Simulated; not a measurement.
# CoCl2, rutile type: one geometry, two states

Aim: solve CoCl2, rutile type (a borrowed structure type, volume estimated) from each of its saved states, at one geometry and mesh, and see which is lowest and how they differ.

Program: an electronic-structure code. Level of theory: DFT, r2SCAN, plane waves, PAW. These are calculated values, not measurements.

## (1) The structure

The structure is tetragonal, space group P4_2/mnm (No. 136). Conventional cell: a = 5.813 Å, b = 5.813 Å, c = 3.821 Å, α = 90.00°, β = 90.00°, γ = 90.00°. Co (site symmetry mmm) has 6 Cl at 2.50 Å as nearest neighbours. Cl (site symmetry m2m) is surrounded by 3 Co at 2.50 Å.

Symmetry-reduced, conventional setting; the input below types the cell that was run:

```cif
data_structure
_symmetry_space_group_name_H-M 'P4_2/mnm'
_symmetry_Int_Tables_number 136
_cell_length_a 5.8132
_cell_length_b 5.8132
_cell_length_c 3.8213
_cell_angle_alpha 90.000
_cell_angle_beta 90.000
_cell_angle_gamma 90.000
_cell_volume 129.13
loop_
_atom_site_label
_atom_site_type_symbol
_atom_site_symmetry_multiplicity
_atom_site_Wyckoff_symbol
_atom_site_fract_x
_atom_site_fract_y
_atom_site_fract_z
_atom_site_occupancy
Co1 Co 2 a 0.00000 0.00000 0.00000 1
Cl1 Cl 4 f 0.30400 0.30400 0.00000 1
```

The states: A, Co1 up, Co2 up (collinear spin); B, Co1 up, Co2 down (collinear spin). Each run reads its own saved solution as saved_state.

## (2) Run from state A

input.yaml reads:

```yaml
crystal:
  lattice:
    - [5.81315192, 0.0, 0.0]
    - [0.0, 5.81315192, 0.0]
    - [0.0, 0.0, 3.82128516]
  atoms:
    - { symbol: Co, position: [0.0, 0.0, 0.0], spin: 3.0 }
    - { symbol: Co, position: [0.5, 0.5, 0.5], spin: 3.0 }
    - { symbol: Cl, position: [0.304, 0.304, 0.0] }
    - { symbol: Cl, position: [0.696, 0.696, 0.0] }
    - { symbol: Cl, position: [0.804, 0.196, 0.5] }
    - { symbol: Cl, position: [0.196, 0.804, 0.5] }
kpoints:
  mp_grid: { grid: [4, 4, 6], shift: [0, 0, 0] }
magnetization:
  spin_polarized: true
scf:
  occupations: { method: fermi_dirac, width: 0.0146 }
  lower_state_search: "off"
  max_iter: 200
hamiltonian:
  pseudopotentials: { kind: paw }
  xc: r2scan
basis:
  ecutwfc: 500
  fft_grid_basis: typed
output:
  forces: true
  stress: true
  eigenvalues: true
  bader: true
  populations: true
  elf: true
  write_potential: true
  volumetric_format: npy
  dos:
    e_range: [-12, 8]
    de: 0.05
    projected: { site_lists: { Cl: [Cl], Co: [Co] } }
checkpoint:
  read: saved_state
```

On the command line:

```console
$ dft run input.yaml --threads 1 --pin off --max-ram 2560MiB --backend cpu --events-out ev --progress --plain --runs-dir out
```

Output, shortened:

```text
Warning: RAYON_NUM_THREADS=1 ignored (pool sized by the plan → 1); use --threads N
[...]
Pseudopotentials: kind: paw
Pseudopotential: Co, paw, valence charge 17, recommended cutoff 500 eV (meta_gga), Co.paw
Pseudopotential: Cl, paw, valence charge 7, recommended cutoff 500 eV (meta_gga), Cl.paw
Functional definition: r2SCAN
[...]
Crystal: 6 atoms, lattice volume = 129.132 Å³
Basis set: ecut = 500 eV, 3313 PW (Γ), exchange–correlation on 180×180×120 points (64 copies of the dense FFT grid, shifted against one another)
Bands: 41, of which v1, the nominal top of the filled ones, is band 31 counted from 1 (30 counted from 0)
Symmetry: 16 space group operations
Space group: P42/mnm (ITA 136), of the structure as read, at distance tolerance 5.1e-5 Å
Magnetic group: BNS 136.495 (UNI 1155), of the structure as read, at distance tolerance 5.1e-5 Å
k-points: 24 of 96
[...]
Starting moments: Σ|m| = 6 μB on 2 of 6 sites; this step starts from the density that it was given
[...]
SCF iter   1: F=-14602.783543 eV  HF=-14602.120212 eV  |F-HF|=6.63e-1  |Δ(HF+E_count)|=         —  Δρ=1.91e-2 (↑2.66e-3 ↓1.91e-2)  dr2=2.59e-2  dr2_τ=2.59e-2  dr2_m=1.19e-1  M=6.000 μB ∫|m|=6.112 μB  β_m=1.00  ethr=4.22e-5  ⟨swp⟩=2.7  Hψ=12687  notcnv=0
[...]
spin=Collinear: Resta preconditioning applied to the charge; magnetization (m = ρ↑ − ρ↓) channel mixes plain (no charge-response kernel on spin).
[...]
Free energy (F): -14602.847604 eV
[...]
E sigma→0 (E₀):  -14602.847604 eV
Fermi energy:    4.948714 eV
[...]
--- Forces (eV/Å), atoms counted from 1 ---
  atom   1  Co     0.00000000    -0.00000000     0.00000000
  atom   2  Co     0.00000000     0.00000000     0.00000000
  atom   3  Cl     0.07120088     0.07120088     0.00000000
  atom   4  Cl    -0.07120088    -0.07120088     0.00000000
  atom   5  Cl     0.07120088    -0.07120088     0.00000000
  atom   6  Cl    -0.07120088     0.07120088     0.00000000
[...]
--- Stress (GPa, compression-positive) ---
       -3.580370       0.000000       0.000000
        0.000000      -3.580370       0.000000
        0.000000       0.000000      -5.175250
  P = ⅓ Tr σ = -4.1120 GPa (-41.120 kbar)
--- Band table (eV; the first three rows and the last of 48) ---
[...]
--- Löwdin populations: 6 sites ---
  site symbol       q [e]    m [muB]
     0     Co     15.8335     2.6621
     1     Co     15.8335     2.6621
     2     Cl      7.5147     0.1686
     3     Cl      7.5147     0.1686
     4     Cl      7.5147     0.1686
     5     Cl      7.5147     0.1686
  spilling = 0.004423 (of n_electrons = 62.000000)
--- Bader charges: 6 sites ---
  site symbol  charge [e]  shift [e]    m [muB]
     0     Co      1.2641     0.0053     2.6941
     1     Co      1.2641     0.0053     2.6941
     2     Cl     -0.6320     0.0027     0.1530
     3     Cl     -0.6320     0.0027     0.1530
     4     Cl     -0.6320     0.0027     0.1530
     5     Cl     -0.6320     0.0027     0.1530
  estimated error of the sums over rays = 3.1e-4 e
```

It took 1.7 min on 1 thread of Arm Neoverse V1, shared host; peak memory 0.76 GiB.

## (3) State A: levels and charges

Counts of states in windows (eV from the Fermi level; tetrahedra), total and projected:

```csv
from,to,total,up,down,Cl p,Co d
-7.0,-6.0,0.20,0.19,0.01,0.14,0.02
-6.0,-5.0,5.36,3.84,1.51,3.22,1.66
-5.0,-4.0,6.70,4.74,1.97,3.69,2.81
-4.0,-3.0,8.13,3.56,4.57,5.53,2.41
-3.0,-2.0,8.48,5.36,3.14,5.35,3.00
-2.0,-1.0,7.09,4.20,2.90,3.97,3.04
-1.0,0.0,2.03,0.13,1.90,0.39,1.62
0.0,1.0,1.11,0.00,1.11,0.05,1.05
1.0,2.0,2.82,0.00,2.82,0.21,2.52
2.0,3.0,2.07,0.00,2.07,0.37,1.64
3.0,4.0,0.04,0.04,0.00,0.00,0.00
```

On the mesh the valence top lies at -0.70 eV and the conduction bottom at 0.71 eV on this scale.

Gathered by element (positive charge: electrons given up):

```csv
element,atoms,Bader charge (e),Bader volume (Å³),Löwdin charge (e),"Bader moment, size (μB)"
Co,2,+1.26,11.4,+1.17,2.69
Cl,4,-0.63,26.6,-0.51,0.15
```

The Löwdin projection spills 0.4 % of the electrons and depends on the orbitals chosen; where it disagrees with Bader's partition, neither is an observable.

The main site moments: Co1 up, Co2 up.

## (4) Run from state B

input.yaml: that of step 2 with these lines changed.

```diff
@@ -7,3 +7,3 @@
     - { symbol: Co, position: [0.0, 0.0, 0.0], spin: 3.0 }
-    - { symbol: Co, position: [0.5, 0.5, 0.5], spin: 3.0 }
+    - { symbol: Co, position: [0.5, 0.5, 0.5], spin: -3.0 }
     - { symbol: Cl, position: [0.304, 0.304, 0.0] }
@@ -14,2 +14,16 @@
   mp_grid: { grid: [4, 4, 6], shift: [0, 0, 0] }
+  band_path:
+    path:
+      - [0.0, 0.0, 0.0]
+      - [0.0, 0.5, 0.0]
+      - [0.5, 0.5, 0.0]
+      - [0.0, 0.0, 0.0]
+      - [0.0, 0.0, 0.5]
+      - [0.0, 0.5, 0.5]
+      - [0.5, 0.5, 0.5]
+      - [0.0, 0.0, 0.5]
+      - [0.0, 0.5, 0.0]
+      - [0.0, 0.5, 0.5]
+      - [0.5, 0.5, 0.0]
+    npoints: 7
 magnetization:
```

On the command line:

```console
$ dft run input.yaml --threads 1 --pin off --max-ram 2560MiB --backend cpu --events-out ev --progress --plain --runs-dir out
```

Output, shortened:

```text
Warning: RAYON_NUM_THREADS=1 ignored (pool sized by the plan → 1); use --threads N
[...]
[... 4 set-up lines as earlier in the session ...]
[...]
Crystal: 6 atoms, lattice volume = 129.132 Å³
Basis set: ecut = 500 eV, 3313 PW (Γ), exchange–correlation on 180×180×120 points (64 copies of the dense FFT grid, shifted against one another)
Bands: 41, of which v1, the nominal top of the filled ones, is band 31 counted from 1 (30 counted from 0)
Symmetry: 8 space group operations
Space group: Cmmm (ITA 65), of the structure as read, at distance tolerance 5.1e-5 Å
Magnetic group: BNS 136.498 (UNI 1158), of the structure as read, at distance tolerance 5.1e-5 Å
k-points: 28 of 96
[...]
  atom   6  Cl    -0.07618156     0.07618156     0.00000000
[...]
--- Stress (GPa, compression-positive) ---
       -3.677315       0.000012       0.000000
        0.000012      -3.677315       0.000000
        0.000000       0.000000      -5.677930
  P = ⅓ Tr σ = -4.3442 GPa (-43.442 kbar)
--- Band table (eV; the first three rows and the last of 56) ---
[...]
--- Löwdin populations: 6 sites ---
  site symbol       q [e]    m [muB]
     0     Co     15.8455     2.6288
     1     Co     15.8455    -2.6288
     2     Cl      7.5094    -0.0450
     3     Cl      7.5094    -0.0450
     4     Cl      7.5094     0.0450
     5     Cl      7.5094     0.0450
  spilling = 0.004373 (of n_electrons = 62.000000)
--- Bader charges: 6 sites ---
  site symbol  charge [e]  shift [e]    m [muB]
     0     Co      1.2548     0.0054     2.6467
     1     Co      1.2548     0.0054    -2.6467
     2     Cl     -0.6274     0.0027    -0.0346
     3     Cl     -0.6274     0.0027    -0.0346
     4     Cl     -0.6274     0.0027     0.0346
     5     Cl     -0.6274     0.0027     0.0346
  estimated error of the sums over rays = 3.1e-4 e
```

Run time: 2.5 min. Hardware: 1 thread of Arm Neoverse V1, shared host; peak memory 0.94 GiB.

## (5) State B: levels and charges

States per cell by energy window, from dos.tsv and pdos.tsv (tetrahedra; eV from the Fermi level):

```csv
from,to,total,up,down,Cl p,Co d
-7.0,-6.0,0.23,0.11,0.11,0.17,0.02
-6.0,-5.0,5.58,2.79,2.79,3.44,1.65
-5.0,-4.0,7.05,3.53,3.53,3.89,2.96
-4.0,-3.0,6.96,3.48,3.48,5.23,1.57
-3.0,-2.0,9.35,4.67,4.67,5.44,3.76
-2.0,-1.0,6.44,3.22,3.22,3.61,2.75
-1.0,0.0,2.40,1.20,1.20,0.49,1.89
0.0,1.0,1.25,0.62,0.62,0.06,1.18
1.0,2.0,4.10,2.05,2.05,0.49,3.47
2.0,3.0,0.65,0.32,0.32,0.12,0.52
3.0,4.0,0.03,0.01,0.01,0.00,0.00
4.0,5.0,0.74,0.37,0.37,0.11,0.01
```

On the mesh the valence top lies at -0.78 eV and the conduction bottom at 0.79 eV on this scale.

By element, from the tables in the log (a charge is positive for electrons lost):

```csv
element,atoms,Bader charge (e),Bader volume (Å³),Löwdin charge (e),"Bader moment, size (μB)"
Co,2,+1.25,11.4,+1.15,2.65
Cl,4,-0.63,26.6,-0.51,0.03
```

Löwdin charges rest on a small set of atomic orbitals that misses 0.4 % of the electrons, so they need not add up to the cell's charge and can differ from Bader's even in sign.

The main site moments: Co1 up, Co2 down.

## (6) Results

```csv
state,free energy (meV/atom),largest site moment (μB),size of the net moment (μB/cell),gap (eV),pressure (GPa),largest force (eV/Å),SCF cycles
A,10.6,2.69,6.00,1.41,-4.1,0.10,10
B,0.0,2.65,0.00,1.57,-4.3,0.11,10
```

State B wins by 10.6 meV per atom over A. Every run converged, so convergence alone does not show that a state is the lowest.

Limits of this run: gaps of Fe, Co and Ni magnets come out low on these datasets.
